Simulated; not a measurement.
Method: DFT PBE, scalar-relativistic, plane waves, PAW. All cells share a 420 eV cutoff and Γ-centred k meshes spaced about 0.3 Å⁻¹ or finer (0.25 for metals, 2π included). These runs have no spin polarisation.

A search over trial structures of Ti2Te2S gave this relaxed cell.

```
Ti Te S
1.0
     3.61820    0.00000    0.00000
    -1.80910    3.13346    0.00000
     0.00000    0.00000   10.20520
Ti Te S
2 2 1
Direct
  0.66667 0.33333 0.87557
  0.33333 0.66667 0.12443
  0.33333 0.66667 0.69244
  0.66667 0.33333 0.30756
  0.00000 0.00000 0.00000
```

Q: Is it a true minimum?

A: As far as tested, yes. The phonons on a 2×2×1 q mesh of the computed 5-atom cell show no imaginary mode. (Phonon run: 12×12×4 k mesh, Gaussian smearing of 0.10 eV.) After random moves of the atoms it relaxes back. The optical modes at Γ run from 69 to 359 cm⁻¹, and the highest mode on the mesh lies at 371 cm⁻¹. Around Ti lie 3 S at 2.44 Å and 3 Te at 2.80 Å; Te is surrounded by 3 Ti at 2.80 Å; S is surrounded by 6 Ti at 2.44 Å.

Weakly bound directions are ill-defined at this level, which has no dispersion term. These runs have no spin–orbit coupling, which can matter for Te. Phonons of metals hang on the k mesh and the smearing.

Wall time of the runs, where recorded: PBE cell relaxation (5 atoms), 4.1 min on one thread; PBE phonon run, 11 min on 3 threads. They ran on Intel Xeon at 2.5 GHz (Skylake/Cascade Lake). The times give a sense of scale, and aren't a controlled comparison. The hosts were shared with other jobs. The program was a development build.
